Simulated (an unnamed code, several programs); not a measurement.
AlBP2, ordered on the zincblende lattice (R3m) with 4 atoms a cell, relaxed with PBE in the unnamed code (plane waves, PAW): the symmetry is R3m (No. 160, trigonal); conventional cell a = 3.537 Å, c = 17.933 Å, 16.19 Å³ an atom. B is surrounded by 4 P at 1.98–2.13 Å; Al is surrounded by 4 P at 2.28–2.38 Å; P is surrounded by 3 B at 2.13 Å and 1 Al at 2.38 Å; P is surrounded by 1 B at 1.98 Å and 3 Al at 2.28 Å. The cell was then scaled with its shape and fractional coordinates held, which makes it stiffer than a relaxed compression. No spin polarisation. The prototype was imposed, so other structures may be more stable.

```csv
V (Å³/atom),E (meV/atom)
15.221,22.24
16.192,0.00
16.678,4.74
17.164,18.08
```

Question: Pass a cubic E = c₀ + c₁u + c₂u² + c₃u³, with u = V − 16.314 Å³, through these points.

Answer: c₀ = 0.30, c₁ = +4.998, c₂ = 20.571, c₃ = -2.1662 (meV and Å³).

Question: Where is the minimum, and what bulk modulus follows?

Answer: dE/du = 0 at u = -0.119, so V₀ = 16.19 Å³. B = V₀ d²E/dV² = 16.19 × (2c₂ + 6c₃u) = 16.19 × 42.691 = 691 meV/Å³, and 1 meV/Å³ is 0.16022 GPa: 111 GPa. A third-order Birch-Murnaghan fit to all five points gives 16.19 Å³ and 110 GPa.

Question: Predict the energy and the pressure at the withheld volume, 15.706 Å³.

Answer: With u = -0.608: E ≈ 5.35 meV and P = −dE/dV ≈ +3.59 GPa. The run gives 5.29 meV and, from its stress, +3.57 GPa.

Timing: 5 of the runs behind this (PBE single point; inputs of 4 atoms) needed 2.5 to 2.9 s of wall time each (median 2.9 s), on 2 threads of Arm Neoverse V2. Launch command: `dft run input.yaml --threads 2 --pin off --max-ram 2764MiB --backend cpu --events-out ev --progress --plain --runs-dir out`. The hosts were shared, and the unnamed code was a development build.
